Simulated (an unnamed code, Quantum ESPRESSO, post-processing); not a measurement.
# Ballistic transmission: Co(111) with two reversed steps (an extrinsic fault), part 2 of 4

How well does the junction conduct in the ballistic limit? It is: Co(111) with two reversed steps (an extrinsic fault).

Quantum ESPRESSO 7.5; plane-wave DFT, PBE, GBRV ultrasoft pseudopotentials; cross-check by the unnamed code with PAW datasets.

So far. Step 2 (SCF with pw.x): The run needed 20 iterations to bring the estimated error under 1e-07 Ry; the largest force on any atom, held or free, is 0.07 eV/Å. The cell keeps a moment of 26.3 μB.

## (3) The open system, spin up

Level of this step: transmission by pwcond, lead and junction from one cell; plane-wave DFT, PBE, GBRV ultrasoft pseudopotentials (Quantum ESPRESSO).

prefixt takes both regions from one run: the lead from 0 to bdl, the scattering region from bdl to bds (units of alat). ikind = 1 puts the same lead on both sides. The program's T_tot counts both spins in a run without spin; the tables below give T per spin.

Input file cond_up.in:

```
&inputcond
  outdir = './out'
  prefixt = 'scf'
  tran_file = 'cond_up.dat'
  bdl = 2.4494897417
  bds = 13.0639452945
  ikind = 1
  ewind = 4.0
  epsproj = 1e-05
  nz1 = 7
  iofspin = 1
  energy0 = 0.4
  denergy = -0.4
/
14
  0.00000000 0.00000000 0.01000000
  0.00000000 0.10000000 0.06000000
  0.00000000 0.20000000 0.06000000
  0.00000000 0.30000000 0.06000000
  0.00000000 0.40000000 0.06000000
  0.00000000 0.50000000 0.03000000
  0.10000000 0.20000000 0.06000000
  0.10000000 0.30000000 0.12000000
  0.10000000 0.40000000 0.12000000
  0.10000000 0.50000000 0.12000000
  0.20000000 0.40000000 0.06000000
  0.20000000 0.50000000 0.12000000
  0.20000000 0.60000000 0.06000000
  0.30000000 0.60000000 0.06000000
3
```

Started as:

```console
$ OMP_NUM_THREADS=1 mpirun -n 4 pwcond.x -in cond_up.in > cond_up.out
```

The log of the run:

```text
[banner, memory and clock lines left out]
Program PWCOND v.7.5 starts

          URL

     ./out/scf.save/

     IMPORTANT: XC functional enforced from input :
     Exchange-correlation= PBE
                           (   1   4   3   4   0   0   0)
     Any further DFT definition will be discarded
     Please, verify this is what you really want

     Check: negative core charge=   -0.000062
     Reading collected, re-writing distributed wavefunctions

===== INPUT FILE containing all the regions =====

     GEOMETRY:

     lattice parameter (alat)  =       4.7036  a.u.
     the volume                =    1177.2931 (a.u.)^3
     the cross section         =      19.1595 (a.u.)^2
     l of the unit cell        =      13.0639 (alat)
     number of atoms/cell      =           16
     number of atomic types    =            1

     crystal axes: (cart. coord. in units of alat)
               a(1) = (  1.0000  0.0000  0.0000 )
               a(2) = (  0.5000  0.8660  0.0000 )
               a(3) = (  0.0000  0.0000 13.0639 )

   Cartesian axes

     site n.     atom                  positions (alat units)
          1        Co     tau(  1)=(  0.0000  0.0000 13.0639  )
          2        Co     tau(  2)=(  0.5000  0.2887  0.8165  )
          3        Co     tau(  3)=(  1.0000  0.5774  1.6330  )
          4        Co     tau(  4)=(  0.0000  0.0000  2.4495  )
          5        Co     tau(  5)=(  0.5000  0.2887  3.2660  )
          6        Co     tau(  6)=(  1.0000  0.5774  4.0825  )
          7        Co     tau(  7)=(  0.5000  0.2887  4.8990  )
          8        Co     tau(  8)=(  0.0000  0.0000  5.7155  )
          9        Co     tau(  9)=(  0.5000  0.2887  6.5320  )
         10        Co     tau( 10)=(  1.0000  0.5774  7.3485  )
         11        Co     tau( 11)=(  0.0000  0.0000  8.1650  )
         12        Co     tau( 12)=(  0.5000  0.2887  8.9815  )
         13        Co     tau( 13)=(  1.0000  0.5774  9.7980  )
         14        Co     tau( 14)=(  0.0000  0.0000 10.6145  )
         15        Co     tau( 15)=(  0.5000  0.2887 11.4310  )
         16        Co     tau( 16)=(  1.0000  0.5774 12.2474  )

     nr1s                      =           24
     nr2s                      =           24
     nr3s                      =          256
     nr1sx                     =           24
     nr2sx                     =           24
     nr3sx                     =          256
     nr1                       =           24
     nr2                       =           24
     nr3                       =          288
     nr1x                      =           24
     nr2x                      =           24
     nr3x                      =          288

 _______________________________
  Radii of nonlocal spheres:

     type       ibeta     ang. mom.          radius (alat units)
       Co         1         0                    0.3334
       Co         2         0                    0.3334
       Co         3         1                    0.3334
       Co         4         1                    0.3334
       Co         5         2                    0.3334
       Co         6         2                    0.3334
----- General information -----

--- T calc. with identical leads (ikind=1) ---

         LSDA calculations, spin index =     1

     nrx                       =           24
     nry                       =           24
     nz1                       =            7

     energy0               =         4.0E-01
     denergy               =        -4.0E-01
     nenergy               =          3
     ecut2d                =         4.0E+01
     ewind                 =         4.0E+00
     epsproj               =         1.0E-05

     number of k_|| points=   14
                       cryst. coord.
        k(    1) = (   0.0000000   0.0000000), wk =   0.0100000
        k(    2) = (   0.0000000   0.1000000), wk =   0.0600000
        k(    3) = (   0.0000000   0.2000000), wk =   0.0600000
        k(    4) = (   0.0000000   0.3000000), wk =   0.0600000
        k(    5) = (   0.0000000   0.4000000), wk =   0.0600000
        k(    6) = (   0.0000000   0.5000000), wk =   0.0300000
        k(    7) = (   0.1000000   0.2000000), wk =   0.0600000
        k(    8) = (   0.1000000   0.3000000), wk =   0.1200000
        k(    9) = (   0.1000000   0.4000000), wk =   0.1200000
        k(   10) = (   0.1000000   0.5000000), wk =   0.1200000
        k(   11) = (   0.2000000   0.4000000), wk =   0.0600000
        k(   12) = (   0.2000000   0.5000000), wk =   0.1200000
        k(   13) = (   0.2000000   0.6000000), wk =   0.0600000
        k(   14) = (   0.3000000   0.6000000), wk =   0.0600000
----- Information about left/right lead -----

     nocros                   =           18
     noins                    =           36
     norb                     =           72
     norbf                    =          252
     nrz                      =           48

      iorb      type   ibeta   ang. mom.   m       position (alat)
        1        1       1        0        1   taunew(   1)=(  0.0000  0.0000  0.0000)
        2        1       2        0        1   taunew(   2)=(  0.0000  0.0000  0.0000)
        3        1       3        1        1   taunew(   3)=(  0.0000  0.0000  0.0000)
        4        1       3        1        2   taunew(   4)=(  0.0000  0.0000  0.0000)
        5        1       3        1        3   taunew(   5)=(  0.0000  0.0000  0.0000)
        6        1       4        1        1   taunew(   6)=(  0.0000  0.0000  0.0000)
        7        1       4        1        2   taunew(   7)=(  0.0000  0.0000  0.0000)
        8        1       4        1        3   taunew(   8)=(  0.0000  0.0000  0.0000)
        9        1       5        2        1   taunew(   9)=(  0.0000  0.0000  0.0000)
       10        1       5        2        2   taunew(  10)=(  0.0000  0.0000  0.0000)
       11        1       5        2        3   taunew(  11)=(  0.0000  0.0000  0.0000)
       12        1       5        2        4   taunew(  12)=(  0.0000  0.0000  0.0000)
       13        1       5        2        5   taunew(  13)=(  0.0000  0.0000  0.0000)
       14        1       6        2        1   taunew(  14)=(  0.0000  0.0000  0.0000)
       15        1       6        2        2   taunew(  15)=(  0.0000  0.0000  0.0000)
       16        1       6        2        3   taunew(  16)=(  0.0000  0.0000  0.0000)
       17        1       6        2        4   taunew(  17)=(  0.0000  0.0000  0.0000)
       18        1       6        2        5   taunew(  18)=(  0.0000  0.0000  0.0000)
       19        1       1        0        1   taunew(  19)=(  0.5000  0.2887  0.8165)
       20        1       2        0        1   taunew(  20)=(  0.5000  0.2887  0.8165)
[...]
188        1       4        1        3   taunew( 188)=(  0.0000  0.0000  8.1650)
      189        1       5        2        1   taunew( 189)=(  0.0000  0.0000  8.1650)
      190        1       5        2        2   taunew( 190)=(  0.0000  0.0000  8.1650)
      191        1       5        2        3   taunew( 191)=(  0.0000  0.0000  8.1650)
      192        1       5        2        4   taunew( 192)=(  0.0000  0.0000  8.1650)
      193        1       5        2        5   taunew( 193)=(  0.0000  0.0000  8.1650)
      194        1       6        2        1   taunew( 194)=(  0.0000  0.0000  8.1650)
      195        1       6        2        2   taunew( 195)=(  0.0000  0.0000  8.1650)
      196        1       6        2        3   taunew( 196)=(  0.0000  0.0000  8.1650)
      197        1       6        2        4   taunew( 197)=(  0.0000  0.0000  8.1650)
      198        1       6        2        5   taunew( 198)=(  0.0000  0.0000  8.1650)
      199        1       1        0        1   taunew( 199)=(  0.5000  0.2887  8.9815)
      200        1       2        0        1   taunew( 200)=(  0.5000  0.2887  8.9815)
      201        1       3        1        1   taunew( 201)=(  0.5000  0.2887  8.9815)
      202        1       3        1        2   taunew( 202)=(  0.5000  0.2887  8.9815)
      203        1       3        1        3   taunew( 203)=(  0.5000  0.2887  8.9815)
      204        1       4        1        1   taunew( 204)=(  0.5000  0.2887  8.9815)
      205        1       4        1        2   taunew( 205)=(  0.5000  0.2887  8.9815)
      206        1       4        1        3   taunew( 206)=(  0.5000  0.2887  8.9815)
      207        1       5        2        1   taunew( 207)=(  0.5000  0.2887  8.9815)
      208        1       5        2        2   taunew( 208)=(  0.5000  0.2887  8.9815)
      209        1       5        2        3   taunew( 209)=(  0.5000  0.2887  8.9815)
      210        1       5        2        4   taunew( 210)=(  0.5000  0.2887  8.9815)
      211        1       5        2        5   taunew( 211)=(  0.5000  0.2887  8.9815)
      212        1       6        2        1   taunew( 212)=(  0.5000  0.2887  8.9815)
      213        1       6        2        2   taunew( 213)=(  0.5000  0.2887  8.9815)
      214        1       6        2        3   taunew( 214)=(  0.5000  0.2887  8.9815)
      215        1       6        2        4   taunew( 215)=(  0.5000  0.2887  8.9815)
      216        1       6        2        5   taunew( 216)=(  0.5000  0.2887  8.9815)
      217        1       1        0        1   taunew( 217)=(  1.0000  0.5774  9.7980)
      218        1       2        0        1   taunew( 218)=(  1.0000  0.5774  9.7980)
      219        1       3        1        1   taunew( 219)=(  1.0000  0.5774  9.7980)
      220        1       3        1        2   taunew( 220)=(  1.0000  0.5774  9.7980)
      221        1       3        1        3   taunew( 221)=(  1.0000  0.5774  9.7980)
      222        1       4        1        1   taunew( 222)=(  1.0000  0.5774  9.7980)
      223        1       4        1        2   taunew( 223)=(  1.0000  0.5774  9.7980)
      224        1       4        1        3   taunew( 224)=(  1.0000  0.5774  9.7980)
      225        1       5        2        1   taunew( 225)=(  1.0000  0.5774  9.7980)
      226        1       5        2        2   taunew( 226)=(  1.0000  0.5774  9.7980)
      227        1       5        2        3   taunew( 227)=(  1.0000  0.5774  9.7980)
      228        1       5        2        4   taunew( 228)=(  1.0000  0.5774  9.7980)
      229        1       5        2        5   taunew( 229)=(  1.0000  0.5774  9.7980)
      230        1       6        2        1   taunew( 230)=(  1.0000  0.5774  9.7980)
      231        1       6        2        2   taunew( 231)=(  1.0000  0.5774  9.7980)
      232        1       6        2        3   taunew( 232)=(  1.0000  0.5774  9.7980)
      233        1       6        2        4   taunew( 233)=(  1.0000  0.5774  9.7980)
      234        1       6        2        5   taunew( 234)=(  1.0000  0.5774  9.7980)
      235        1       1        0        1   taunew( 235)=(  0.0000  0.0000 10.6145)
      236        1       2        0        1   taunew( 236)=(  0.0000  0.0000 10.6145)
      237        1       3        1        1   taunew( 237)=(  0.0000  0.0000 10.6145)
      238        1       3        1        2   taunew( 238)=(  0.0000  0.0000 10.6145)
      239        1       3        1        3   taunew( 239)=(  0.0000  0.0000 10.6145)
      240        1       4        1        1   taunew( 240)=(  0.0000  0.0000 10.6145)
      241        1       4        1        2   taunew( 241)=(  0.0000  0.0000 10.6145)
      242        1       4        1        3   taunew( 242)=(  0.0000  0.0000 10.6145)
      243        1       5        2        1   taunew( 243)=(  0.0000  0.0000 10.6145)
      244        1       5        2        2   taunew( 244)=(  0.0000  0.0000 10.6145)
      245        1       5        2        3   taunew( 245)=(  0.0000  0.0000 10.6145)
      246        1       5        2        4   taunew( 246)=(  0.0000  0.0000 10.6145)
      247        1       5        2        5   taunew( 247)=(  0.0000  0.0000 10.6145)
      248        1       6        2        1   taunew( 248)=(  0.0000  0.0000 10.6145)
      249        1       6        2        2   taunew( 249)=(  0.0000  0.0000 10.6145)
      250        1       6        2        3   taunew( 250)=(  0.0000  0.0000 10.6145)
      251        1       6        2        4   taunew( 251)=(  0.0000  0.0000 10.6145)
      252        1       6        2        5   taunew( 252)=(  0.0000  0.0000 10.6145)
 ngper, shell number =           61           9
 ngper, n2d =           61          57
---  E-Ef =    0.4000000  k =    0.0000000   0.0000000
---  ie =          1  ik =          1
 Nchannels of the left tip =            0
 Right moving states:
   k1(2pi/a)   k2(2pi/a)   E-Ef (eV)
 Left moving states:
   k1(2pi/a)   k2(2pi/a)   E-Ef (eV)

 to transmit
          E-Ef(ev), T =    0.4000000   0.0000000
---  E-Ef =    0.0000000  k =    0.0000000   0.0000000
---  ie =          2  ik =          1
 Nchannels of the left tip =            0
 Right moving states:
   k1(2pi/a)   k2(2pi/a)   E-Ef (eV)
 Left moving states:
   k1(2pi/a)   k2(2pi/a)   E-Ef (eV)

 to transmit
          E-Ef(ev), T =    0.0000000   0.0000000
---  E-Ef =   -0.4000000  k =    0.0000000   0.0000000
---  ie =          3  ik =          1
 Nchannels of the left tip =            0
 Right moving states:
   k1(2pi/a)   k2(2pi/a)   E-Ef (eV)
 Left moving states:
   k1(2pi/a)   k2(2pi/a)   E-Ef (eV)

 to transmit
          E-Ef(ev), T =   -0.4000000   0.0000000
 ngper, shell number =           61          35
 ngper, n2d =           61          61
[... further energies and points left out ...]
---  E-Ef =    0.4000000  k =    0.3000000   0.6000000
---  ie =          1  ik =         14
 Nchannels of the left tip =            0
 Right moving states:
   k1(2pi/a)   k2(2pi/a)   E-Ef (eV)
 Left moving states:
   k1(2pi/a)   k2(2pi/a)   E-Ef (eV)

 to transmit
          E-Ef(ev), T =    0.4000000   0.0000000
---  E-Ef =    0.0000000  k =    0.3000000   0.6000000
---  ie =          2  ik =         14
 Nchannels of the left tip =            0
 Right moving states:
   k1(2pi/a)   k2(2pi/a)   E-Ef (eV)
 Left moving states:
   k1(2pi/a)   k2(2pi/a)   E-Ef (eV)

 to transmit
          E-Ef(ev), T =    0.0000000   0.0000000
---  E-Ef =   -0.4000000  k =    0.3000000   0.6000000
---  ie =          3  ik =         14
 Nchannels of the left tip =            0
 Right moving states:
   k1(2pi/a)   k2(2pi/a)   E-Ef (eV)
 Left moving states:
   k1(2pi/a)   k2(2pi/a)   E-Ef (eV)

 to transmit
          E-Ef(ev), T =   -0.4000000   0.0000000
   T_tot     0.40000      0.62077E+00
   T_tot     0.00000      0.59127E+00
   T_tot    -0.40000      0.59736E+00

Note: The following floating-point exceptions are signalling: IEEE_UNDERFLOW_FLAG
Note: The following floating-point exceptions are signalling: IEEE_UNDERFLOW_FLAG
Note: The following floating-point exceptions are signalling: IEEE_UNDERFLOW_FLAG
Note: The following floating-point exceptions are signalling: IEEE_UNDERFLOW_FLAG
```

This step gave:

* lead channels, spin up: 0.6300
* transmission at the Fermi level, spin up: 0.5913

Per spin; mean over the k mesh across the current. Open channels, zone mean, up against energy, zero at the Fermi level:

| energy (eV) | open channels, zone mean, up |
| --- | --- |
| -0.400 | 0.63 |
| 0.000 | 0.63 |
| 0.400 | 0.75 |

Per spin; mean over the k mesh across the current. Table of transmission, zone mean, up by energy, zero at the Fermi level:

| energy (eV) | transmission, zone mean, up |
| --- | --- |
| -0.400 | 0.597 |
| 0.000 | 0.591 |
| 0.400 | 0.621 |

At 0.000 eV; k in fractions of b1, b2. Transmission by k point:

| k1 | k2 | weight | t_up | channels |
| --- | --- | --- | --- | --- |
| 0 | 0 | 0.01 | 0 | 0 |
| 0 | 0.1 | 0.06 | 1 | 1 |
| 0 | 0.2 | 0.06 | 0.9999 | 1 |
| 0 | 0.3 | 0.06 | 0.9988 | 1 |
| 0 | 0.4 | 0.06 | 0.6336 | 1 |
| 0 | 0.5 | 0.03 | 0.4993 | 1 |
| 0.1 | 0.2 | 0.06 | 0.9999 | 1 |
| 0.1 | 0.3 | 0.12 | 0.9988 | 1 |
| 0.1 | 0.4 | 0.12 | 0.9997 | 1 |
| 0.1 | 0.5 | 0.12 | 0 | 0 |
| 0.2 | 0.4 | 0.06 | 0.9758 | 1 |
| 0.2 | 0.5 | 0.12 | 0 | 0 |
| 0.2 | 0.6 | 0.06 | 0 | 0 |
| 0.3 | 0.6 | 0.06 | 0 | 0 |

At no point does T exceed the number of channels.

## (4) The open system, spin down

cond_dn.in, as its differences from the input of step 3:

```diff
@@ -3,3 +3,3 @@
   prefixt = 'scf'
-  tran_file = 'cond_up.dat'
+  tran_file = 'cond_dn.dat'
   bdl = 2.4494897417
@@ -10,3 +10,3 @@
   nz1 = 7
-  iofspin = 1
+  iofspin = 2
   energy0 = 0.4
```

Started as:

```console
$ OMP_NUM_THREADS=1 mpirun -n 4 pwcond.x -in cond_dn.in > cond_dn.out
```

The log of the run:

```text
[banner, memory and clock lines left out]
Program PWCOND v.7.5 starts
[citation notice left out]

[...]
./out/scf.save/

     IMPORTANT: XC functional enforced from input :
     Exchange-correlation= PBE
                           (   1   4   3   4   0   0   0)
     Any further DFT definition will be discarded
     Please, verify this is what you really want

     Check: negative core charge=   -0.000062
     Reading collected, re-writing distributed wavefunctions

===== INPUT FILE containing all the regions =====

     GEOMETRY:

[...]
to transmit
 Band j to band i transmissions and reflections:
    j         i     |T_ij|^2    |R_ij|^2

    1 -->     1     0.05650     0.94350
   Total T_j, R_j =    0.05650  0.94350

          E-Ef(ev), T =    0.0000000   0.0564957
---  E-Ef =   -0.4000000  k =    0.3000000   0.6000000
---  ie =          3  ik =         14
 Nchannels of the left tip =            0
 Right moving states:
   k1(2pi/a)   k2(2pi/a)   E-Ef (eV)
 Left moving states:
   k1(2pi/a)   k2(2pi/a)   E-Ef (eV)

 to transmit
          E-Ef(ev), T =   -0.4000000   0.0000000
   T_tot     0.40000      0.10760E+01
   T_tot     0.00000      0.98961E+00
   T_tot    -0.40000      0.86419E+00

[...]
```

Read from the output:

```
lead channels, spin down                   : 1.560
transmission at the Fermi level, spin down : 0.9896
```

Per spin; mean over the k mesh across the current. Table of open channels, zone mean, down by energy, zero at the Fermi level:

| energy (eV) | open channels, zone mean, down |
| --- | --- |
| -0.400 | 1.32 |
| 0.000 | 1.56 |
| 0.400 | 1.58 |

Per spin; mean over the k mesh across the current. The transmission, zone mean, down by energy, zero at the Fermi level:

| energy (eV) | transmission, zone mean, down |
| --- | --- |
| -0.400 | 0.864 |
| 0.000 | 0.990 |
| 0.400 | 1.08 |

At 0.000 eV; k in fractions of b1, b2. Transmission by k point:

| k1 | k2 | weight | t_dn | channels |
| --- | --- | --- | --- | --- |
| 0 | 0 | 0.01 | 0 | 0 |
| 0 | 0.1 | 0.06 | 1.619 | 2 |
| 0 | 0.2 | 0.06 | 1.978 | 2 |
| 0 | 0.3 | 0.06 | 0.9679 | 1 |
| 0 | 0.4 | 0.06 | 1.6 | 2 |
| 0 | 0.5 | 0.03 | 1.222 | 2 |
| 0.1 | 0.2 | 0.06 | 1.488 | 2 |
| 0.1 | 0.3 | 0.12 | 1.08 | 2 |
| 0.1 | 0.4 | 0.12 | 0.6778 | 1 |
| 0.1 | 0.5 | 0.12 | 1.274 | 2 |
| 0.2 | 0.4 | 0.06 | 0.9952 | 2 |
| 0.2 | 0.5 | 0.12 | 0.1065 | 1 |
| 0.2 | 0.6 | 0.06 | 0.9012 | 1 |
| 0.3 | 0.6 | 0.06 | 0.0565 | 1 |

## (5) Both spins together

Read from the output:

| Quantity | Value |
| --- | --- |
| conductance | 0.7904 G₀ |
| spin polarisation | -0.2520 |

Per spin; mean over the k mesh across the current. Table of transmission, zone mean by energy, zero at the Fermi level:

| energy (eV) | up | down |
| --- | --- | --- |
| -0.400 | 0.597 | 0.864 |
| 0.000 | 0.591 | 0.990 |
| 0.400 | 0.621 | 1.08 |

[end of part 2 of 4]

[Logs are printed without paths, hosts, clocks, repeated set-up lines and the standing remarks that a program may print on its own settings, such as how far it seeks lower states.]

[Hosts, paths, dates, database ids (printed as entryN), source tags and the programs' standing remarks are cut or masked in the printed files.]

[Maps of the electrostatic potential energy from the unnamed code leave out the sawtooth potential of an applied field or a dipole correction, so their vacuum need not be flat; planar profiles and work functions include it.]
